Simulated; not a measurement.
BW2 (1H layer), DFT, PBE, PAW with the program's default frozen-core files, fully relativistic files with spin-orbit coupling, on 1 thread of Intel(R) Xeon(R) 6975P-C (Granite Rapids) (shared host).

Command: `dft run input.yaml --threads 1 --pin off --max-ram 3584MiB --backend cpu --events-out ev --progress --plain --runs-dir out`

```yaml
crystal:
  lattice:
    - [2.8703036651, 0.0, 0.0]
    - [-1.4351518326, 2.4857558906, 0.0]
    - [0.0, 0.0, 18.8494]
  atoms:
    - { symbol: B, position: [0.0, 0.0, 0.5] }
    - { symbol: W, position: [0.3333333333, 0.6666666667, 0.575583987] }
    - { symbol: W, position: [0.3333333333, 0.6666666667, 0.424416013] }
kpoints:
  mp_grid: { grid: [18, 18, 1] }
  band_path:
    path:
      - [0.0, 0.0, 0.0]
      - [0.5, 0.0, 0.0]
      - [0.3333333333, 0.3333333333, 0.0]
      - [0.0, 0.0, 0.0]
      - [0.0, 0.0, 0.5]
      - [0.5, 0.0, 0.5]
      - [0.3333333333, 0.3333333333, 0.5]
      - [0.0, 0.0, 0.5]
      - [0.5, 0.0, 0.5]
    npoints: 8
scf:
  occupations: { method: fermi_dirac, width: 0.02 }
hamiltonian:
  xc: pbe
  pseudopotentials: { kind: paw_fr }
output:
  forces: true
  stress: true
  eigenvalues: true
efield:
  axis: 3
  amplitude: 0
  dipole_correction: true
magnetization:
  noncollinear: true
  spin_orbit: true
```

Problem. How large is the problem that the program sets up?

Solution. 37 irreducible k-points, 2631 plane waves at Γ, 40 bands.

Problem. About how long does it take, and how much memory?

Solution. 55 s of wall time for 9 SCF iterations, with a peak of 0.77 GiB. Times on shared machines scatter by tens of per cent.
